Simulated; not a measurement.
# ThSO (PbFCl type): exact exchange against the cheap answer, part 3 of 3

How far do hybrid functionals move ThSO (PbFCl type) from its cheap description, and at what price?

DFT at several levels, plane waves, PAW.

**5. B3LYP**

input.yaml reads:

```yaml
crystal:
  lattice:
    - [3.9575681301, 0.0, 0.0]
    - [0.0, 3.9575681301, 0.0]
    - [0.0, 0.0, 6.7482612978]
  atoms:
    - { symbol: Th, position: [0.5, 0.0, 0.2006606528] }
    - { symbol: Th, position: [0.0, 0.5, 0.7993393472] }
    - { symbol: O, position: [0.0, 0.0, 0.0] }
    - { symbol: O, position: [0.5, 0.5, 0.0] }
    - { symbol: S, position: [0.5, 0.0, 0.6376951371] }
    - { symbol: S, position: [0.0, 0.5, 0.3623048629] }
basis:
  ecutwfc: 420
  ecutrho_ratio: 4
kpoints:
  mp_grid: { grid: [4, 4, 2] }
hamiltonian:
  xc: b3lyp
scf:
  occupations: { method: gaussian, width: 0.05 }
  n_extra_bands: 15
output:
  forces: true
  stress: true
  eigenvalues: true
  populations: true
  hubbard: { sites: [{ species: Th, l: f }] }
  dos: { projected: true, de: 0.02 }
  write_density: true
  write_potential: true
  elf: true
  volumetric_format: npy
```

Launch:

```sh
dft run input.yaml --threads 8 --pin off --max-ram 12288MiB --backend cpu --events-out ev --progress --plain --runs-dir out
```

Log:

```text
Warning: output.stress: scf.convergence.dr2_threshold = 1e-7 eV (the SCF's general default) is looser than the 6e-10 eV advised for a printed stress (1e-10 eV for each atom of the cell: 6). What an SCF threshold leaves in a stress goes as its square root, and in the free energy as the threshold itself, and one threshold admits the most on a small cell: of the crystals measured, under no hybrid functional and no lock of the moments, on runs that ended without the residual-converged pass, on stresses that held no estimate of that error, the worst erred by over 100 MPa in a component at 1e-7 eV an atom and by under 5 at 1e-10. Set scf.convergence.dr2_threshold to 6e-10 eV or tighter. The threshold is an SCF's pass mark: one that does not reach it within its budget of iterations ends unconverged, or closes short of it on a stop that the run arms, and scf.convergence.dr2_threshold's page says what that costs each kind of run
Warning: output.stress: scf.exx.energy_threshold = 1e-6 eV is looser than the 6e-8 eV advised for a stress under a hybrid functional (1e-8 eV for each atom of the cell: 6). Every SCF of the exchange loop can meet its threshold on dr2 while the loop round them stops early: no threshold on dr2 bounds what that leaves in the stress. Set scf.exx.energy_threshold to 6e-8 eV or tighter. The threshold is the loop's pass mark: a loop that does not reach it within its budget of cycles ends unconverged, and scf.exx.energy_threshold's page has the law
Warning: RAYON_NUM_THREADS=8 ignored (pool sized by the plan → 8); use --threads N
Th: projections on atomic orbitals take those of the free atom [Xe 4f14 5d10] 5f0 6s2 6p6 6d2 7s2, of charge +0.00 (hamiltonian.pseudopotentials.projection_atoms); the dataset's partial waves leave at most 9.8e-5 of an orbital's norm unspanned inside its sphere
scf.n_extra_bands = 15 over 24 filled bands (N_el = 48.0): the run solves 39 bands
Engine: dft, aarch64-unknown-linux-gnu
Pseudopotentials: kind: paw
Pseudopotential: Th, paw, valence charge 12, recommended cutoff 420 eV (normal), Th.paw
Pseudopotential: O, paw, valence charge 6, recommended cutoff 420 eV (normal), O.paw
Pseudopotential: S, paw, valence charge 6, recommended cutoff 420 eV (normal), S.paw
Functional definition: B3LYP
  parameter a0 = 0.2
  parameter ax = 0.72
  parameter ac = 0.81
  exchange = (1 - a0 - ax)*slater_x + ax*b88_x + a0*exact_x
  correlation = (1 - ac)*vwn_rpa_c + ac*lyp_c
Crystal: 6 atoms, lattice volume = 105.694 Å³
Basis set: ecut = 420 eV, 2079 PW (Γ), exchange–correlation on 54×54×96 points (8 copies of the dense FFT grid, shifted against one another)
Bands: 39, of which v1, the nominal top of the filled ones, is band 24 counted from 1 (23 counted from 0)
Symmetry: 16 space group operations
Space group: P4/nmm (ITA 129), of the structure as read, at distance tolerance 4.7e-5 Å
k-points: 12 of 32
Non-local potential: Th, projectors of the file, l = 0: 3, l = 1: 2, l = 2: 2, l = 3: 3
Non-local potential: O, projectors of the file, l = 0: 2, l = 1: 2, l = 2: 1
Non-local potential: S, projectors of the file, l = 0: 2, l = 1: 2, l = 2: 2
PAW form: soft (Blöchl's): semilocal exchange-correlation on the pseudo side does not see the compensation charge
PAW frozen core: Th, regenerated for the run's functional, and the local potential with it (the file was generated under x = pbe(κ = 0.804, μ = 0.2195149727645171), c = pbe(β = 0.06672455060314922))
PAW frozen core: O, regenerated for the run's functional, and the local potential with it (the file was generated under x = pbe(κ = 0.804, μ = 0.2195149727645171), c = pbe(β = 0.06672455060314922))
PAW frozen core: S, regenerated for the run's functional, and the local potential with it (the file was generated under x = pbe(κ = 0.804, μ = 0.2195149727645171), c = pbe(β = 0.06672455060314922))
PAW one-centre angular grid: Th, 590 points (default); XC on 64 Gauss nodes
PAW one-centre angular grid: O, 110 points (default); XC on 64 Gauss nodes
PAW one-centre angular grid: S, 110 points (default); XC on 64 Gauss nodes
Initial density: superposition of atomic densities (neutral atoms: chi_scale 0, normalization atom), corrected by the library's trained network
Initial wavefunctions: pseudopotential atomic-orbital guess
Functional: x = 0.1 slater + 0.9 b88, c = 0.19 vwn_rpa + 0.81 lyp, warm-up for x = 0.08 slater + 0.72 b88 + 0.2 exact, c = 0.19 vwn_rpa + 0.81 lyp
SCF iter   1: F=—  HF=-29459.870080 eV  |F-HF|=—  |Δ(HF+E_count)|=         —  Δρ=1.77e-2  dr2=2.97e-1  ethr=1.77e-3  ⟨swp⟩=6.6  Hψ=2174  notcnv=0
preconditioner: auto → none  [insulator: Δε(μ)=1.420 eV  Ē_g=12.498 eV  σ=0.050 eV  W_gap=1.00  n_scr=20 (ndim 8)  ℏωp=24.0 eV  f_vac=0.000  D(μ)=0.00/eV (n_scr^D=0)]
iter 2 solved again at ethr=1.65e-5 eV; its pass at ethr=6.20e-4 eV (dr2=7.93e-3 eV) is discarded
SCF iter   2: F=—  HF=-29459.809596 eV  |F-HF|=—  |Δ(HF+E_count)|=   6.05e-2  Δρ=4.11e-3  dr2=8.54e-3  ethr=1.65e-5  ⟨swp⟩=5.1  Hψ=2448  notcnv=0  defer=6
SCF iter   3: F=—  HF=-29459.810380 eV  |F-HF|=—  |Δ(HF+E_count)|=   7.84e-4  Δρ=1.59e-3  dr2=7.46e-4  ethr=1.65e-5  ⟨swp⟩=3.4  Hψ=913  notcnv=0  defer=1
SCF iter   4: F=-29459.811793 eV  HF=-29459.811708 eV  |F-HF|=8.50e-5  |Δ(HF+E_count)|=   1.33e-3  Δρ=4.61e-4  dr2=9.58e-5  ethr=1.56e-6  ⟨swp⟩=3.2  Hψ=947  notcnv=0  defer=1
SCF 1 stopped early in 4 iterations: F = -29459.811793 eV  dr2 = 9.58e-5
Initial density: handed on by an earlier stage of this run
Initial wavefunctions: those handed on with the density
Functional: x = 0.08 slater + 0.72 b88 + 0.2 exact, c = 0.19 vwn_rpa + 0.81 lyp
Frozen-core exchange: fock
SCF iter   1: F=—  HF=-29461.047642 eV  |F-HF|=—  |Δ(HF+E_count)|=         —  Δρ=1.04e-2  dr2=2.22e-1  ethr=2.00e-6  ⟨swp⟩=12.4  Hψ=3147  notcnv=0
preconditioner: auto → none  [insulator: Δε(μ)=2.710 eV  Ē_g=15.323 eV  σ=0.050 eV  W_gap=1.00  n_scr=20 (ndim 8)  ℏωp=24.0 eV  f_vac=0.000  D(μ)=0.00/eV (n_scr^D=0)]
SCF iter   2: F=—  HF=-29460.974667 eV  |F-HF|=—  |Δ(HF+E_count)|=   7.30e-2  Δρ=3.83e-3  dr2=1.00e-2  ethr=2.00e-6  ⟨swp⟩=6.3  Hψ=2137  notcnv=0
SCF iter   3: F=—  HF=-29460.994095 eV  |F-HF|=—  |Δ(HF+E_count)|=   1.94e-2  Δρ=1.45e-3  dr2=1.64e-3  ethr=2.00e-6  ⟨swp⟩=4.9  Hψ=1725  notcnv=0
SCF iter   4: F=—  HF=-29460.993606 eV  |F-HF|=—  |Δ(HF+E_count)|=   4.89e-4  Δρ=5.00e-4  dr2=1.86e-4  ethr=2.00e-6  ⟨swp⟩=3.0  Hψ=919  notcnv=0
SCF iter   5: F=—  HF=-29460.994248 eV  |F-HF|=—  |Δ(HF+E_count)|=   6.42e-4  Δρ=3.70e-4  dr2=1.81e-4  ethr=2.24e-7  ⟨swp⟩=4.4  Hψ=1291  notcnv=0
SCF iter   6: F=—  HF=-29460.994204 eV  |F-HF|=—  |Δ(HF+E_count)|=   4.44e-5  Δρ=7.71e-5  dr2=2.78e-5  ethr=2.24e-7  ⟨swp⟩=3.9  Hψ=997  notcnv=0
SCF iter   7: F=-29460.994196 eV  HF=-29460.994197 eV  |F-HF|=1.11e-6  |Δ(HF+E_count)|=   6.62e-6  Δρ=3.75e-5  dr2=5.31e-6  ethr=4.92e-8  ⟨swp⟩=3.2  Hψ=1012  notcnv=0
SCF 2 stopped early in 7 iterations: F = -29460.994196 eV  dr2 = 5.31e-6
  Residual-converged pass: ⟨swp⟩=4.2  Hψ=1326  notcnv=0  max |occ|·‖R‖ = 6.6e-6 eV (tolerance 6.7e-6 eV)  dr2=5.34e-6  dr2_onsite=9.37e-8  max |Δocc| = 2.6e-290
hybrid outer 1: dexx = +2.552e-2 eV, tail = 2.77e-5 eV
Frozen-core exchange: fock
SCF iter   1: F=—  HF=-29460.993911 eV  |F-HF|=—  |Δ(HF+E_count)|=         —  Δρ=3.21e-5  dr2=1.62e-6  ethr=2.88e-7  ⟨swp⟩=7.4  Hψ=1508  notcnv=0
preconditioner: auto → none  [insulator: Δε(μ)=2.554 eV  Ē_g=14.999 eV  σ=0.050 eV  W_gap=1.00  n_scr=20 (ndim 8)  ℏωp=24.0 eV  f_vac=0.000  D(μ)=0.00/eV (n_scr^D=0)]
SCF iter   2: F=—  HF=-29460.993911 eV  |F-HF|=—  |Δ(HF+E_count)|=   1.11e-7  Δρ=1.48e-5  dr2=2.09e-7  ethr=2.86e-9  ⟨swp⟩=4.0  Hψ=1126  notcnv=0
SCF iter   3: F=—  HF=-29460.993912 eV  |F-HF|=—  |Δ(HF+E_count)|=   6.22e-7  Δρ=3.70e-6  dr2=1.51e-8  ethr=2.64e-10  ⟨swp⟩=6.0  Hψ=1516  notcnv=0  defer=1
SCF iter   4: F=—  HF=-29460.993912 eV  |F-HF|=—  |Δ(HF+E_count)|=   2.26e-9  Δρ=9.62e-7  dr2=1.46e-9  ethr=2.31e-11  ⟨swp⟩=3.7  Hψ=1066  notcnv=0
SCF iter   5: F=-29460.993912 eV  HF=-29460.993912 eV  |F-HF|=7.42e-10  |Δ(HF+E_count)|=   9.48e-9  Δρ=8.70e-7  dr2=9.46e-10  ethr=1.44e-12  ⟨swp⟩=6.2  Hψ=1668  notcnv=0  defer=1
SCF 3 converged in 5 iterations: F = -29460.993912 eV  dr2 = 9.46e-10
  Residual-converged pass: ⟨swp⟩=2.9  Hψ=838  notcnv=0  max |occ|·‖R‖ = 7.5e-7 eV (tolerance 7.7e-7 eV)  dr2=9.49e-10  dr2_onsite=3.92e-11  max |Δocc| = 4.2e-293
hybrid outer 2: dexx = +8.378e-7 eV, tail = 7.70e-9 eV, Δε = 1.47e-3 eV (about 2.71e-5 eV left of the loop's levels), ΔF = 1.77e-3 eV/Å (tail 2.54e-4)
hybrid SCF converged: 2 outer / 12 inner (+4 warm-up), last move |dexx| = 8.38e-7 eV, tail = 7.70e-9 eV
Stability not checked: this state was not tested for a lower state beside it, because the functional holds exact exchange (a hybrid, or Hartree-Fock), whose exchange loop this test does not read (fock_operator; see scf.lower_state_search)
Free energy (F): -29460.993912 eV
Frozen-core exchange: fock
Harris-Foulkes:  -29460.993912 eV  (|F-HF|=7.42e-10)
Internal energy: -29460.993912 eV  (E = F + TS)
E sigma→0 (E₀):  -29460.993912 eV
Fermi energy:    13.165302 eV
--- Per-component energies (eV) ---
  E_band       = -4.237092
  E_kinetic    = 1029.476804
  E_local      = -1727.313563  (includes V_loc(G=0)·N_el)
  E_nonlocal   = 466.585846
  E_hartree    = 597.956129
  E_xc         = -918.981867
  E_vxc        = -588.805353  (∫ρ·V_xc dr)
  E_exx        = -102.774921  (= α·E_x^exact, valence–valence)
  E_paw        = -25759.485567  (= ΣΔE_a)
  E_vpaw       = -174.548633  (= ΣTr[D̂ρ^β])
  E_aug_tail   = 0.004981  (compensation charges beyond the density's cutoff)
  E_ewald      = -3046.150028
  E_core_change = -0.311725  (= ΣΔE_core)
  E_smearing   = -0.000000  (= −TS)
  E_closure    = -0.000000  (closes the sum)
  Σ components = -29460.993912   (vs F -29460.993912, Δ=0.00e0)
--- Forces (eV/Å), atoms counted from 1 ---
  atom   1  Th    -0.00000000     0.00000000     0.02134126
  atom   2  Th    -0.00000000     0.00000000    -0.02134126
  atom   3  O      0.00000000     0.00000000     0.00000000
  atom   4  O     -0.00000000     0.00000000    -0.00000000
  atom   5  S      0.00000000     0.00000000    -0.00754565
  atom   6  S      0.00000000     0.00000000     0.00754565
  max |Σ_I F_I| component: 8.67e-19 eV/Å
--- Stress (GPa, compression-positive) ---
        6.030600       0.000000       0.000000
        0.000000       6.030600       0.000000
        0.000000       0.000000       6.024973
  P = ⅓ Tr σ = 6.0287 GPa (60.287 kbar)
--- Band table (eV; the first three rows and the last of 12) ---
  k-point 0: bands = ["-28.7161", "-28.6209", "-9.5246", "-7.5418", "-5.7767", "-5.7767", "-5.4000", "-5.3227", "-5.3227", "-4.2969", "-0.3744", "-0.2638", "6.6285", "6.6445", "6.7449", "6.7449", "8.3259", "8.3259", "8.7303", "9.9114", "9.9114", "11.8239", "11.8875", "11.8875", "14.4425", "16.0491", "16.8452", "17.0479", "17.0479", "17.0762", "17.1008", "17.2506", "17.5535", "17.6167", "17.6167", "17.7881", "18.1533", "18.1533", "18.1545"]
  k-point 1: bands = ["-28.7128", "-28.6242", "-9.4983", "-7.5417", "-5.7964", "-5.7530", "-5.7530", "-5.3498", "-5.3498", "-3.6953", "-0.7637", "-0.0643", "6.1811", "6.6142", "6.8490", "6.8490", "8.0627", "8.0627", "9.7337", "10.4814", "10.4814", "10.6126", "11.3920", "11.3920", "15.1920", "15.2652", "16.8887", "16.9400", "17.0845", "17.1701", "17.1701", "17.4300", "17.6849", "17.7254", "17.7254", "17.9357", "17.9357", "18.0038", "18.1518"]
  k-point 2: bands = ["-28.6857", "-28.6181", "-9.4963", "-8.4251", "-5.8996", "-5.6653", "-5.4400", "-5.3393", "-5.1585", "-3.7557", "-0.4039", "0.0603", "6.4985", "6.8950", "6.9327", "7.0492", "7.8910", "8.5361", "9.3149", "9.6281", "9.7104", "10.3885", "10.9529", "11.3163", "15.6797", "16.3966", "16.8633", "17.0692", "17.2572", "17.3044", "17.4384", "17.5404", "17.5811", "17.6978", "17.7615", "17.9390", "18.0037", "18.1184", "18.1754"]
  k-point 11: bands = ["-28.6029", "-28.6029", "-9.5334", "-9.5334", "-5.9892", "-5.9892", "-5.8316", "-5.8316", "-3.5769", "-3.5769", "-0.3572", "-0.3572", "6.1831", "6.1831", "7.9275", "7.9275", "8.5259", "8.5259", "8.8559", "8.8559", "10.6750", "10.6750", "10.8919", "10.8919", "16.9342", "16.9342", "16.9809", "16.9809", "17.1166", "17.1166", "17.5641", "17.5641", "17.7999", "17.7999", "17.9720", "17.9720", "18.1996", "18.1996", "19.7474"]
--- Löwdin populations: 6 sites ---
  site symbol       q [e]
     0     Th     10.9926
     1     Th     10.9926
     2      O      6.5596
     3      O      6.5596
     4      S      6.3796
     5      S      6.3796
  spilling = 0.002841 (of n_electrons = 48.000000)
--- Occupation matrices: 2 shells (Löwdin-built; ε = 2.00e-2, provisional) ---
  Th0 f_5F: site group C4v (4mm)
  Th0 f_5F -      Tr n = 0.3014  λ = 0.026 0.026 0.040 0.040 0.049 0.060 0.060  [7× z3 0.14 E(0.57)]
  Th1 f_5F: site group C4v (4mm)
  Th1 f_5F -      Tr n = 0.3014  λ = 0.026 0.026 0.040 0.040 0.049 0.060 0.060  [7× z3 0.14 E(0.57)]
  Tr n, λ and their labels are of the run-group-symmetrised matrices; stabiliser: 32 of 32 elements of G0×{1,Θ} (closed), max defect 1.8e-16 at τ = 4.2e-3
```

It took 12 s on 8 threads of Arm Neoverse V1, shared host; peak memory 1.6 GiB.

Result: volume 17.616 Å³/atom, pressure 6.03 GPa, gap on the mesh 2.55 eV.

The density of states, summed over windows 1 eV wide (valence-band top at zero):

```
from  to  total  Th 5f  O 2p  S 3p  Th 6d
  -7  -6   0.00   0.00  0.00  0.00   0.00
  -6  -5   3.25   0.08  1.86  0.35   0.66
  -5  -4   5.88   0.22  3.78  0.51   1.02
  -4  -3   3.61   0.19  2.16  0.75   0.32
  -3  -2   3.73   0.19  0.78  2.21   0.33
  -2  -1   5.58   0.30  0.55  3.95   0.56
  -1   0   1.95   0.10  0.21  1.44   0.13
   0   1   0.00   0.00  0.00  0.00   0.00
   1   2   0.00   0.00  0.00  0.00   0.00
   2   3   0.01   0.00  0.00  0.00   0.01
   3   4   0.39   0.19  0.01  0.01   0.16
   4   5   4.12   2.80  0.06  0.06   0.95
```

Density in a lattice plane of the grid's cell (edges 3.96 and 6.75 Å, at 0.000 of the third edge), which holds Th and O and S.

Ten even steps from ' ' (0.03 e/Å³) to '@' (7.71 e/Å³):
```
**==..                  ..==
....                      ..
                            
                            
            ......          
          ..........        
        ....      ....      
          ....  ....        
          ..........        
                            
                            
                            
              ..            
          ....::....        
        ..............      
        ....      ....      
        ..............      
....      ....::....      ..
**==::        ..        ::==
@@##--                  --##
```
Columns run along the first of these edges and rows up along the second, over one cell in 14 and 20 even steps from the bottom left corner. Atoms in the plane (fractional): Th at (0.50, 0.20), O at (0.00, 0.00), S at (0.50, 0.64).

ELF in the same plane.

Ten even steps from '0' (0.02) to '9' (0.91):
```
68872000002788
88741000001478
54200234320024
10014778774100
00268988898620
01589964699851
01689720279861
01589841489851
00368998998630
00037999997300
00002466642000
00000123210000
00002578752000
00027888887200
00058831388500
10058600068500
54138831388314
88635888885368
68852478742588
26872012102786
```
Columns run along the first of these edges and rows up along the second, over one cell in 14 and 20 even steps from the bottom left corner. Atoms in the plane (fractional): Th at (0.50, 0.20), O at (0.00, 0.00), S at (0.50, 0.64).

Both are smooth fields of the valence electrons: close to the nuclei they are not physical.

Outside the cores ELF peaks at 0.91 in the shell around S, 0.9 Å from S; 0.83 in the shell around O, 0.6 Å from O.

**6. The sweep**

This closing draws on all 3 parts.

| level | exact exchange | gap on the mesh (eV) | change of gap (eV) | pressure (GPa) | wall time | CPU time |
| --- | --- | --- | --- | --- | --- | --- |
| PBE | 0.00 | 1.07 | 0 | 2.3 | 0.88 s | 4.8 s |
| PBE0 form (fraction 1/ε∞) | 0.14 | 1.93 | +0.86 | 1.0 | 22 s | 2.3 min |
| r²SCAN0 | 0.25 | 2.97 | +1.90 | 0.3 | 18 s | 1.9 min |
| B3LYP | 0.20 | 2.55 | +1.48 | 6.0 | 12 s | 71 s |

Changes count from PBE. Times are on 8 threads of Arm Neoverse V1, shared host; the hybrid runs also made densities of states.

Against 1.07 eV at PBE, the runs with exact exchange give 1.93 (PBE0 form (fraction 1/ε∞)) to 2.97 eV (r²SCAN0). The pressure spans 0.3 to 6.0 GPa, negative where a level wants a smaller cell on this coarse mesh, whose own error is in all of them. The median run with exact exchange took 24 times the CPU time of the cheap one. The cutoffs differ: 500 eV for r²SCAN0, 420 eV otherwise. Gaps are over this coarse mesh alone, and total energies of different levels can't be compared. Spin–orbit coupling is left out, though the cell holds Th; in elements this heavy it can shift levels and gaps by tenths of an eV. The program warned that the SCF threshold is loose for the stress of this hybrid run.
